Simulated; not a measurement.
Computed with DFT PBE, scalar-relativistic, plane waves, PAW. All cells share a 420 eV cutoff and Γ-centred k meshes spaced at most about 0.3 Å⁻¹ (about 0.25 or finer for metals, 2π included). No spin polarisation.

These are static total energies at zero pressure.

Question: Order these relaxed structures of SrSc₃Zn by energy, lowest first, with the energy over the lowest of them.
A. Space group Pm-3m (No. 221), cubic, a = 5.269 Å. Around Sr lie 12 Sc at 3.73 Å; around Sc lie 2 Zn at 2.63 Å, 4 Sr at 3.73 Å and 8 Sc at 3.73 Å; Zn is surrounded by 6 Sc at 2.63 Å.
B. Space group P4/mmm (No. 123), tetragonal, a = 5.225 Å, c = 5.850 Å. Sr has 2 Sc at 2.92 Å, 4 Zn at 3.69 Å and 8 Sc at 3.92 Å; around Sc on a site of symmetry mmm lie 2 Sc at 2.61 Å, 4 Sc at 3.69 Å, 4 Sr at 3.92 Å and 4 Zn at 3.92 Å; Sc on a site of symmetry 4/mmm is surrounded by 4 Sc at 2.61 Å and 2 Sr at 2.92 Å; around Zn lie 4 Sr at 3.69 Å and 8 Sc at 3.92 Å.

Answer: A (0 meV/atom), B (663 meV/atom). Forms: A antiperovskite type, Pm-3m; B P4/mmm. Counting all near atoms (those within 1.25 times the shortest distance at each site; a plus sign parts nearer from farther groups; a slash parts the counts of unlike sites): A has Sr 12+8, Sc 2, Zn 6; B has Sr 2, Sc 2/4+2, Zn 12. Both come from invented guesses. Shaken at random and relaxed again, A falls into a cell with space group P4mm (No. 99), 64 meV/atom lower and the lowest form computed, so it is a saddle point or a shallow minimum. Even the lowest of the cells shown lies +0.21 eV/atom against the elements.

Cells without such a test can be saddle points. Some candidate types were left out of the draw beforehand, so a known form may be missing.
